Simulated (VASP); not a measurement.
Here is a VASP 6.6.1 calculation.

INCAR

```
SYSTEM = WS2
PREC = Accurate ; ENCUT = 520
EDIFF = 1E-7 ; ISMEAR = 0
SIGMA = 0.04 ; LREAL = .False.
LASPH = .True. ; NELM = 100
ALGO = Fast ; ISIF = 2
LWAVE = .False. ; LCHARG = .False.
LDIPOL = .True. ; IDIPOL = 3
DIPOL = 0.5 0.5 0.676 ; GGA = PS
IVDW = 12 ; NBANDS = 20
```

KPOINTS

```
regular mesh
0
Gamma
  18 18 1
  0 0 0
```

File POSCAR:

```
WS2
1.0
    3.1236330269      0.0000000000      0.0000000000
   -1.5618165135      2.7051455534      0.0000000000
    0.0000000000      0.0000000000     27.4354155915
S W
2 1
Direct
    0.6666666667      0.3333333333      0.6176666098
    0.6666666667      0.3333333333      0.7334612600
    0.0000000000      1.0000000000      0.6763158037
```

Potentials or basis: VASP PAW PBE potentials, release 64 (S, W_sv).

The run is started by

```bash
$ cat potpaw_PBE.64/S/POTCAR potpaw_PBE.64/W_sv/POTCAR > POTCAR
$ mpirun -np 1 vasp_std > vasp.out
```

(1) What does it give for the largest force?

(2) Estimate the band gap on the k mesh.

(3) Estimate the dispersion energy per atom.

Answers

(1) 0.682 eV/Å.

(2) 1.92 eV, indirect (least direct gap 2.08 eV).

(3) -0.252 eV.

Caveat: the PAW data sets were made with another functional, which shifts forces and pressure a little; spin-orbit coupling is left out, which moves the levels of the heavy elements.

Timing: the PBEsol+D3(BJ) single point behind this (3 atoms in its input) needed 4.9 min of wall time on one MPI rank of Intel Xeon Platinum 8488C (Sapphire Rapids). The host was shared with other jobs.
